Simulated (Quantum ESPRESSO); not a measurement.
# GaMo3: projected density of states with revPBE+D3(BJ)

The system is GaMo3.

```
Ga Mo
1.0
     0.00000    3.10479    3.10479
     3.10479    0.00000    3.10479
     3.10479    3.10479    0.00000
Ga Mo
1 3
Direct
  0.00000 0.00000 0.00000
  0.25000 0.25000 0.25000
  0.75000 0.75000 0.75000
  0.50000 0.50000 0.50000
```

The cell was built by a generator and needn't be a form met in nature.

```
Program             : Quantum ESPRESSO 7.5
Task                : projected density of states
Functional          : revPBE
Dispersion          : D3(BJ)
Potentials or basis : JTH 2.0 PBE
Cutoff              : 490 eV
Density cutoff      : 2939 eV
k mesh              : 8 × 8 × 8
Occupations         : gaussian, width 0.05 eV
Spin                : no spin polarisation
Mixing beta         : 0.5
Most SCF iterations : 120
SCF threshold       : 8e-10 Ry
Dos occupations     : tetrahedra_opt
```

* Pressure: -0.9 GPa
* Band gap on the k mesh: none (metal or under the smearing width)

Levels at points of the mesh, in eV from the Fermi level:
```tsv
k point	band 25	band 26	band 27	band 28	band 29	band 30	band 31	band 32
(0.00, 0.00, 0.00)	-1.84	-1.84	2.01	2.01	2.01	2.25	2.25	2.99
(0.00, 0.00, -0.50)	-1.25	-1.25	-0.32	-0.32	0.05	2.06	2.06	2.12
(0.00, -0.50, -0.50)	-1.51	-1.51	-0.73	0.62	0.62	1.37	1.41	1.83
```

States per cell in windows of 0.5 eV (zero at the Fermi level; states under -8 eV left out):
| from (eV) | total | Mo#2 d wfc5 | Mo#3 d wfc5 | Mo#4 d wfc5 | Ga#1 p wfc3 | Ga#1 s wfc1 | Mo#4 s wfc2 |
| --- | --- | --- | --- | --- | --- | --- | --- |
| -8.0 | 0.96 | 0.10 | 0.10 | 0.09 | 0.02 | 0.37 | 0.04 |
| -7.5 | 0.35 | 0.04 | 0.04 | 0.03 | 0.00 | 0.14 | 0.00 |
| -7.0 | 0.00 | 0.00 | 0.00 | 0.00 | 0.00 | 0.00 | 0.00 |
| -6.5 | 0.00 | 0.00 | 0.00 | 0.00 | 0.00 | 0.00 | 0.00 |
| -6.0 | 0.03 | 0.01 | 0.01 | 0.00 | 0.01 | 0.00 | 0.00 |
| -5.5 | 0.61 | 0.12 | 0.12 | 0.09 | 0.15 | 0.01 | 0.03 |
| -5.0 | 1.31 | 0.20 | 0.20 | 0.21 | 0.37 | 0.01 | 0.07 |
| -4.5 | 1.57 | 0.33 | 0.33 | 0.48 | 0.26 | 0.00 | 0.01 |
| -4.0 | 1.53 | 0.36 | 0.36 | 0.43 | 0.26 | 0.00 | 0.01 |
| -3.5 | 2.11 | 0.61 | 0.61 | 0.46 | 0.20 | 0.01 | 0.11 |
| -3.0 | 3.28 | 0.80 | 0.80 | 1.25 | 0.15 | 0.01 | 0.10 |
| -2.5 | 1.73 | 0.42 | 0.42 | 0.62 | 0.12 | 0.01 | 0.02 |
| -2.0 | 1.79 | 0.43 | 0.43 | 0.58 | 0.21 | 0.02 | 0.01 |
| -1.5 | 2.02 | 0.56 | 0.56 | 0.42 | 0.31 | 0.03 | 0.01 |
| -1.0 | 1.41 | 0.56 | 0.56 | 0.10 | 0.05 | 0.02 | 0.01 |
| -0.5 | 1.75 | 0.66 | 0.66 | 0.14 | 0.07 | 0.05 | 0.00 |
| 0.0 | 1.71 | 0.61 | 0.61 | 0.15 | 0.08 | 0.03 | 0.00 |
| 0.5 | 1.68 | 0.55 | 0.55 | 0.39 | 0.04 | 0.01 | 0.00 |
| 1.0 | 1.51 | 0.28 | 0.28 | 0.73 | 0.06 | 0.04 | 0.00 |
| 1.5 | 1.70 | 0.28 | 0.28 | 0.91 | 0.06 | 0.05 | 0.01 |
| 2.0 | 2.01 | 0.48 | 0.48 | 0.80 | 0.09 | 0.02 | 0.00 |
| 2.5 | 2.16 | 0.72 | 0.72 | 0.47 | 0.08 | 0.01 | 0.00 |
| 3.0 | 1.77 | 0.48 | 0.48 | 0.33 | 0.20 | 0.02 | 0.01 |
| 3.5 | 1.12 | 0.22 | 0.22 | 0.14 | 0.23 | 0.07 | 0.02 |
| 4.0 | 0.89 | 0.13 | 0.13 | 0.10 | 0.21 | 0.09 | 0.02 |
| 4.5 | 0.67 | 0.08 | 0.08 | 0.07 | 0.18 | 0.06 | 0.01 |
| 5.0 | 0.59 | 0.07 | 0.07 | 0.06 | 0.16 | 0.06 | 0.01 |
| 5.5 | 0.62 | 0.06 | 0.06 | 0.05 | 0.16 | 0.07 | 0.03 |
| 6.0 | 0.58 | 0.04 | 0.04 | 0.03 | 0.22 | 0.03 | 0.04 |
| 6.5 | 0.80 | 0.05 | 0.05 | 0.03 | 0.22 | 0.09 | 0.06 |
| 7.0 | 0.67 | 0.04 | 0.04 | 0.02 | 0.15 | 0.08 | 0.07 |
| 7.5 | 0.50 | 0.03 | 0.03 | 0.01 | 0.02 | 0.09 | 0.09 |

Wall time 51 s on 1 thread of AMD EPYC 9R45 96-Core Processor (Zen 5), with other jobs on the host, peak memory 0.14 GiB.

Caveat: the potentials were made for another functional, which shifts forces and pressure; the cutoff is low for these files, which shifts pressure and relaxed volume; pairwise dispersion overbinds metals, which lowers pressure and volume.
